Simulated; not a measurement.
# What a trial cell of Si₃Sn₄ relaxes into

The calculation used DFT PBE, scalar-relativistic, plane waves, PAW. Cutoff 420 eV, Gaussian smearing, Γ-centred meshes. Cell and atoms relax first on a coarse mesh, the cell is then made exact in the group found at 0.06 to 0.08 Å, and last on a converged mesh; the steps can't lower the symmetry of their start. No spin polarisation.

This trial cell of Si₃Sn₄ was written down by chemical analogy (R-3m, No. 166). Its size is a guess.

Space group R-3m:H (No. 166). a = 4.110 Å, b = 4.110 Å, c = 30.800 Å, α = 90.00°, β = 90.00°, γ = 120.00°
```json
{"atom": "Si", "site": "6c", "symmetry": "3m", "x": "0.0000", "y": "0.0000", "z": "0.7832"}
{"atom": "Si", "site": "3a", "symmetry": "-3m", "x": "0.0000", "y": "0.0000", "z": "0.0000"}
{"atom": "Sn", "site": "6c", "symmetry": "3m", "x": "0.0000", "y": "0.0000", "z": "0.7066"}
{"atom": "Sn", "site": "6c", "symmetry": "3m", "x": "0.3333", "y": "0.6667", "z": "0.7963"}
```

Energies over the elements count from the elements' standard structures at the same level, with no fitted energy shifts. The references include grey tin.

Q: Describe the relaxed structure.

A: The symmetry stays R-3m (No. 166). The volume per atom grows by 32.6 %, from 21.5 to 28.5 Å³. The shortest distance goes from 2.36 Å (Si–Sn) to 2.66 Å (Si–Sn). Conventional cell: a = 4.553 Å, c = 33.288 Å. Si on a site of symmetry 3m is surrounded by 5 Sn at 2.66–2.79 Å; Si on a site of symmetry -3m has 6 Sn at 2.88 Å; Sn on its first site has 4 Si at 2.76–2.88 Å; Sn on its second site has 4 Si at 2.66–2.79 Å.

```cif
data_structure
_symmetry_space_group_name_H-M 'R-3m:H'
_symmetry_Int_Tables_number 166
_cell_length_a 4.5530
_cell_length_b 4.5530
_cell_length_c 33.2883
_cell_angle_alpha 90.000
_cell_angle_beta 90.000
_cell_angle_gamma 120.000
_cell_volume 597.61
loop_
_atom_site_label
_atom_site_type_symbol
_atom_site_symmetry_multiplicity
_atom_site_Wyckoff_symbol
_atom_site_fract_x
_atom_site_fract_y
_atom_site_fract_z
_atom_site_occupancy
Si1 Si 6 c 0.00000 0.00000 0.78501 1
Si2 Si 3 a 0.00000 0.00000 0.00000 1
Sn1 Sn 6 c 0.00000 0.00000 0.70212 1
Sn2 Sn 6 c 0.33333 0.66667 0.79779 1
```

Q: How does it come out in energy, and is it a metal?

A: The formation energy is +0.34 eV/atom and the gap on the 12×12×12 mesh of the 7-atom cell is 0 eV (a metal).

It can't be a ground state, since the elements alone are lower.

The last run used Gaussian smearing of 0.10 eV. A structure relaxed within its symmetry needn't be a true minimum. Another cell of the same search, in C2/m, lies 75 meV/atom lower, so this cell isn't the stable form at this level.

Time and hardware: 3 of the runs behind this (PBE cell relaxation; inputs of 7 atoms) took 64 s to 8.9 min of wall time each, on one thread of Intel Xeon at 2.7 GHz. Launch command: `dft run input.yaml --threads 1 --pin off --max-ram 2560MiB --backend cpu --events-out ev --progress --plain --runs-dir out`. The hosts were shared, and the program was a development build.
